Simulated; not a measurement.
An input:

```yaml
crystal:
  lattice:
    - [6.9121788639, 0.0, 0.0]
    - [0.0, 6.9121788639, 0.0]
    - [0.0, 0.0, 6.9121788639]
  atoms:
    - { symbol: Yb, position: [0.0, 0.0, 0.0] }
    - { symbol: Yb, position: [0.5, 0.5, 0.5] }
    - { symbol: Yb, position: [0.25, 0.0, 0.5] }
    - { symbol: Yb, position: [0.75, 0.0, 0.5] }
    - { symbol: Yb, position: [0.5, 0.25, 0.0] }
    - { symbol: Yb, position: [0.5, 0.75, 0.0] }
    - { symbol: Yb, position: [0.0, 0.5, 0.25] }
    - { symbol: Yb, position: [0.0, 0.5, 0.75] }
hamiltonian:
  xc: blyp
  pseudopotentials:
    kind: paw
    paw:
      Yb: "pseudopotentials/Yb.paw"
basis:
  ecutwfc: 420
  fft_grid_basis: typed
kpoints:
  mp_grid: { grid: [4, 4, 4], shift: [0, 0, 0] }
magnetization:
  spin_polarized: false
scf:
  occupations: { method: fermi_dirac, width: 0.1 }
relax:
  max_steps: 60
  f_tol: 0.01
  cell: {}
```

Output

```
Engine: dft, aarch64-unknown-linux-gnu
Pseudopotentials: kind: paw
Pseudopotential: Yb, paw, valence charge 24, recommended cutoff 420 eV (normal) 
Functional definition: BLYP
  parameter beta = 0.0042
  parameter a = 0.04918
  parameter b = 0.132
  parameter c = 0.2533
  parameter d = 0.349
  exchange = b88_x(beta = beta)
  correlation = lyp_c(a = a, b = b, c = c, d = d)
Crystal: 8 atoms, lattice volume = 330.252 Å³
Basis set: ecut = 420 eV, 6451 PW (Γ), exchange–correlation on 96×96×96 points (8 copies of the dense FFT grid, shifted against one another)
Bands: 116, of which v1, the nominal top of the filled ones, is band 96 counted from 1 (95 counted from 0)
Symmetry: 48 space group operations
Space group: Pm-3n (ITA 223), of the structure as read, at distance tolerance 6.9e-5 Å
k-points: 10 of 64
Non-local potential: Yb, projectors of the file, l = 0: 3, l = 1: 2, l = 2: 2, l = 3: 3
PAW form: soft (Blöchl's): semilocal exchange-correlation on the pseudo side does not see the compensation charge
PAW frozen core: Yb, regenerated for the run's functional, and the local potential with it (the file was generated under x = pbe(κ = 0.804, μ = 0.2195149727645171), c = pbe(β = 0.06672455060314922))
PAW one-centre angular grid: Yb, 590 points (default); XC on 64 Gauss nodes
Initial density: superposition of atomic densities (neutral atoms: chi_scale 0, normalization atom), corrected by the library's trained network
Initial wavefunctions: pseudopotential atomic-orbital guess
Functional: x = b88, c = lyp
SCF iter   1: F=—  HF=-110546.450746 eV  |F-HF|=—  |Δ(HF+E_count)|=         —  Δρ=5.74e-3  dr2=1.21e-1  ethr=1.77e-3  ⟨swp⟩=6.9  Hψ=4843  notcnv=0
SCF iter   2: F=—  HF=-110546.416004 eV  |F-HF|=—  |Δ(HF+E_count)|=   3.47e-2  Δρ=3.63e-3  dr2=5.84e-2  ethr=6.30e-5  ⟨swp⟩=1.7  Hψ=2027  notcnv=0
SCF iter   3: F=—  HF=-110546.407698 eV  |F-HF|=—  |Δ(HF+E_count)|=   8.31e-3  Δρ=1.03e-3  dr2=6.39e-3  ethr=3.04e-5  ⟨swp⟩=2.1  Hψ=1671  notcnv=0
SCF iter   4: F=—  HF=-110546.409398 eV  |F-HF|=—  |Δ(HF+E_count)|=   1.70e-3  Δρ=3.79e-4  dr2=3.54e-4  ethr=3.33e-6  ⟨swp⟩=2.2  Hψ=2142  notcnv=0
SCF iter   5: F=—  HF=-110546.409424 eV  |F-HF|=—  |Δ(HF+E_count)|=   2.60e-5  Δρ=1.59e-4  dr2=1.11e-4  ethr=1.84e-7  ⟨swp⟩=2.0  Hψ=2196  notcnv=0
...
SCF iter   7: F=—  HF=-110546.509778 eV  |F-HF|=—  |Δ(HF+E_count)|=  2.62e-10  Δρ=2.40e-7  dr2=2.20e-10  ethr=1.00e-12  ⟨swp⟩=2.0  Hψ=1338  notcnv=0
SCF iter   8: F=-110546.509778 eV  HF=-110546.509778 eV  |F-HF|=2.91e-11  |Δ(HF+E_count)|=  2.91e-11  Δρ=9.03e-8  dr2=2.31e-11  ethr=1.00e-12  ⟨swp⟩=5.1  Hψ=5103  notcnv=0
SCF 5 converged in 8 iterations: F = -110546.509778 eV  dr2 = 2.31e-11
relax step   5: F+E_penalty+E_count = -110546.50977799 eV  Δ(F+E_penalty+E_count) = +7.646e-3 eV  max|allowed force component| = 9.306e-18 eV/Å  Δτ_max = 0.0000 Å  P = -0.035 GPa  Ω = 304.361 Å³  stress off target by 3.54e-2 GPa  SCF on the basis re-selected at this cell (its energy is not comparable with the rows above)  (8 SCF iters)
basis re-selected at this cell: Δ(F+E_penalty+E_count) = +7.646e-3 eV, ΔP = -0.029 GPa vs the last step (what re-selecting the basis moved, of the pressure what is left beyond the Pulay correction that the steps carried, after the strain that the cell walked since its last selection, with what the two solves' SCF thresholds leave and, on support functions, any second-order correction that the steps lacked; it is no measure of the basis error at this ecutwfc). The dense FFT grid was sized anew with the basis: this SCF ran on 45×45×45 points, the steps before it on 48×48×48, so part of this shift can come from that change (see relax.cell in the input reference). This SCF's stress stands 3.54e-2 GPa from its target on what of the cell is left free (relax.cell.stress_tol is 5.00e-2 GPa) and its largest allowed force component is 9.31e-18 eV/Å (relax.f_tol is 1.00e-2 eV/Å): within both
SCF converged after 8 iterations
Free energy (F): -110546.509778 eV
Harris-Foulkes:  -110546.509778 eV  (|F-HF|=2.91e-11)
Internal energy: -110546.027083 eV  (E = F + TS)
E sigma→0 (E₀):  -110546.268431 eV
Entropy (-TS):   -0.482695 eV (-60.337 meV/atom)
Fermi energy:    10.496169 eV
--- Per-component energies (eV) ---
  E_band       = -73.307335
  E_kinetic    = 2822.399658
  E_local      = -51347.085363  (includes V_loc(G=0)·N_el)
  E_nonlocal   = 4382.509935
  E_hartree    = 22350.812057
  E_xc         = -1279.066135
  E_vxc        = -1590.322098  (∫ρ·V_xc dr)
  E_paw        = -59049.417248  (= ΣΔE_a)
  E_vpaw       = 957.565608  (= ΣTr[D̂ρ^β])
  E_aug_tail   = 0.000022  (compensation charges beyond the density's cutoff)
  E_ewald      = -28426.309908
  E_core_change = 0.129899  (= ΣΔE_core)
  E_smearing   = -0.482695  (= −TS)
  E_closure    = 0.000000  (closes the sum)
  Σ components = -110546.509778   (vs F -110546.509778, Δ=0.00e0)
--- Forces (eV/Å), atoms counted from 1 ---
  atom   1  Yb    -0.00000000     0.00000000     0.00000000
  atom   2  Yb     0.00000000     0.00000000     0.00000000
  atom   3  Yb     0.00000000    -0.00000000     0.00000000
  atom   4  Yb    -0.00000000     0.00000000     0.00000000
  atom   5  Yb     0.00000000     0.00000000     0.00000000
  atom   6  Yb    -0.00000000    -0.00000000    -0.00000000
  atom   7  Yb     0.00000000     0.00000000    -0.00000000
  atom   8  Yb    -0.00000000    -0.00000000     0.00000000
  max |Σ_I F_I| component: 7.23e-19 eV/Å
--- Stress (GPa, compression-positive) ---
       -0.035424      -0.000000      -0.000000
       -0.000000      -0.035424       0.000000
       -0.000000       0.000000      -0.035424
  P = ⅓ Tr σ = -0.0354 GPa (-0.354 kbar)
--- Relaxed structure (4 steps of the walk, 4 accepted, 1 SCFs on fresh bases) ---
  F+E_penalty+E_count = -110546.50977799 eV   max|allowed force component| = 9.306e-18 eV/Å   (the final SCF, on the basis selected at the relaxed cell)
  cell:  # Å, volume = 304.3613 Å³
    - [6.7266136357798, -9.58952618142811e-34, -7.703719777548943e-34]
    - [-6.058654616718179e-34, 6.7266136357798, 0.0]
    - [-3.851859888774472e-34, 0.0, 6.7266136357798]
  atoms:
    - { symbol: Yb, position: [-1.6892192196730603e-35, 8.09945441480878e-36, -1.4511900407272176e-36] }
    - { symbol: Yb, position: [0.5, 0.5, 0.5] }
    - { symbol: Yb, position: [0.25, 4.1086818028089356e-36, 0.5] }
    - { symbol: Yb, position: [0.75, -7.019224828242458e-35, 0.5] }
    - { symbol: Yb, position: [0.5, 0.25, -6.094998171054311e-36] }
    - { symbol: Yb, position: [0.5, 0.75, -8.707140244363271e-37] }
    - { symbol: Yb, position: [3.223059068188571e-35, 0.5, 0.25] }
    - { symbol: Yb, position: [1.8807082805158958e-35, 0.5, 0.75] }
```

Command:

```sh
dft run input.yaml --threads 4 --pin off --max-ram 8192MiB --backend cpu --events-out ev --progress --plain --runs-dir out
```

On 4 threads of Arm Neoverse V1 (shared host) this took about 31 s of wall time and 120 s of CPU time, with 1.1 GiB at the peak.
